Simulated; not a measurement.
# TlIr$_{2}$: input and output

Input file of the program:

```yaml
crystal:
  lattice:
    - [0.0, 3.88627, 3.88627]
    - [3.88627, 0.0, 3.88627]
    - [3.88627, 3.88627, 0.0]
  atoms:
    - { symbol: Ir, position: [0.625, 0.625, 0.625] }
    - { symbol: Ir, position: [0.125, 0.625, 0.625] }
    - { symbol: Ir, position: [0.625, 0.625, 0.125] }
    - { symbol: Ir, position: [0.625, 0.125, 0.625] }
    - { symbol: Tl, position: [0.0, 0.0, 0.0] }
    - { symbol: Tl, position: [0.25, 0.25, 0.25] }
kpoints:
  mp_grid: { grid: [5, 5, 5], shift: [0, 0, 0] }
  band_path:
    path:
      - [0.0, 0.0, 0.0]
      - [0.5, 0.0, 0.5]
      - [0.625, 0.25, 0.625]
      - [0.375, 0.375, 0.75]
      - [0.0, 0.0, 0.0]
      - [0.5, 0.5, 0.5]
      - [0.5, 0.25, 0.75]
      - [0.5, 0.0, 0.5]
    npoints: 8
magnetization:
  noncollinear: true
  spin_orbit: true
scf:
  occupations: { method: fermi_dirac, width: 0.0105 }
  lower_state_search: "off"
  max_iter: 200
hamiltonian:
  pseudopotentials: { kind: paw_fr }
  xc: lda
  hubbard:
    projectors: all-electron-ortho-atomic
    sites: [{ species: Ir, l: d, u_eff: 1.76 }]
basis:
  ecutwfc: 420
  fft_grid_basis: typed
output:
  forces: true
  stress: true
  eigenvalues: true
  bader: true
  populations: true
  elf: true
  write_potential: true
  volumetric_format: npy
  dos:
    e_range: [-12, 8]
    de: 0.05
    projected: { site_lists: { Ir: [Ir], Tl: [Tl] } }
    method: { smearing: { sigma: 0.1, scheme: gaussian } }
checkpoint:
  read: saved_state
```

The run starts from an earlier solution of this cell. The state carries no moments; the state need not be the lowest.

Output (shortened):

```
SCF iter   1: F=—  Δρ=4.62e-3  dr2=1.57e-2  dr2_m=0.00e0 (ungated)  |M|=0.00e0 ∫|m|=0.00e0 μB
SCF iter   2: F=—  Δρ=3.11e-3  dr2=5.77e-3  dr2_m=0.00e0 (ungated)  |M|=0.00e0 ∫|m|=0.00e0 μB
SCF iter   3: F=—  Δρ=6.64e-4  dr2=1.24e-4  dr2_m=0.00e0 (ungated)  |M|=0.00e0 ∫|m|=0.00e0 μB
SCF iter   4: F=—  Δρ=9.44e-5  dr2=1.11e-5  dr2_m=0.00e0 (ungated)  |M|=0.00e0 ∫|m|=0.00e0 μB
SCF iter   5: F=—  Δρ=2.25e-5  dr2=4.47e-7  dr2_m=0.00e0 (ungated)  |M|=0.00e0 ∫|m|=0.00e0 μB
SCF iter   6: F=-69127.5619 eV  Δρ=4.08e-6  dr2=1.43e-8  dr2_m=0.00e0 (ungated)  |M|=0.00e0 ∫|m|=0.00e0 μB
Magnetization: |M| = 0.0000 μB,  M = (+0.0000, +0.0000, +0.0000) μB
Absolute magnetization: 0.0000 μB (∫|m|)
  site 0: m = (+0.0000, +0.0000, +0.0000) μB, |m| = 0.0000 μB  (R = 1.13 Å)
  site 1: m = (+0.0000, +0.0000, +0.0000) μB, |m| = 0.0000 μB  (R = 1.13 Å)
  site 2: m = (+0.0000, +0.0000, +0.0000) μB, |m| = 0.0000 μB  (R = 1.13 Å)
  site 3: m = (+0.0000, +0.0000, +0.0000) μB, |m| = 0.0000 μB  (R = 1.13 Å)
  site 4: m = (+0.0000, +0.0000, +0.0000) μB, |m| = 0.0000 μB  (R = 1.33 Å)
  site 5: m = (+0.0000, +0.0000, +0.0000) μB, |m| = 0.0000 μB  (R = 1.33 Å)
Free energy (F): -69127.5619 eV
Harris-Foulkes:  -69127.5619 eV  (|F-HF|=3.93e-9)
Internal energy: -69127.5568 eV  (E = F + TS)
E sigma→0 (E₀):  -69127.5593 eV
Entropy (-TS):   -0.0051 eV (-0.851 meV/atom)
Fermi energy:    16.2010 eV
--- Per-component energies (eV) ---
  E_band       = -732.3046
  E_kinetic    = 3154.1029
  E_local      = -7750.2751  (includes V_loc(G=0)·N_el)
  E_nonlocal   = 935.5236
  E_hartree    = 2959.8501
  E_xc         = -1511.3412
  E_vxc        = -1471.1812  (∫ρ·V_xc dr)
  E_hubbard    = 5.4206  (on-site DFT+U / exact-exchange correction)
  E_vhub       = -17.0882  (the Hubbard potential's part of the band-sum identity)
  E_paw        = -55723.5200  (= ΣΔE_a)
  E_vpaw       = -1503.0890  (= ΣTr[D̂ρ^β])
  E_aug_tail   = 0.0003  (compensation charges beyond the density's cutoff)
  E_ewald      = -11198.7807
  E_core_change = 1.4626  (= ΣΔE_core)
  E_smearing   = -0.0051  (= −TS)
--- Stress (GPa, compression-positive) ---
      -18.2721       0.0000       0.0000
        0.0000     -18.2721       0.0000
        0.0000       0.0000     -18.2721
  P = ⅓ Tr σ = -18.2721 GPa (-182.721 kbar)
--- Löwdin populations: 6 sites ---
  site symbol       q [e]
     0     Ir     16.7140
     1     Ir     16.7140
     2     Ir     16.7140
     3     Ir     16.7140
     4     Tl     13.3097
     5     Tl     13.3097
  spilling = 0.0056 (of n_electrons = 94.0000)
--- Bader charges: 6 sites ---
  site symbol  charge [e]  shift [e]  m_x [muB]  m_y [muB]  m_z [muB]
     0     Ir     -0.2354     0.0000     0.0000     0.0000     0.0000
     1     Ir     -0.2354     0.0000     0.0000     0.0000     0.0000
     2     Ir     -0.2354     0.0000     0.0000     0.0000     0.0000
     3     Ir     -0.2354     0.0000     0.0000     0.0000     0.0000
     4     Tl      0.4709     0.0000     0.0000     0.0000     0.0000
     5     Tl      0.4709     0.0000     0.0000     0.0000     0.0000
```

Origin: a known structure type with other elements, at an estimated volume, so it need not be a known compound. Caveats: started without moments under time reversal, so no moment could form; atoms or cell far from equilibrium.

The run behind this (6 atoms in its input) took 2 min of wall time on 2 threads (processor not recorded). The program was a development build.
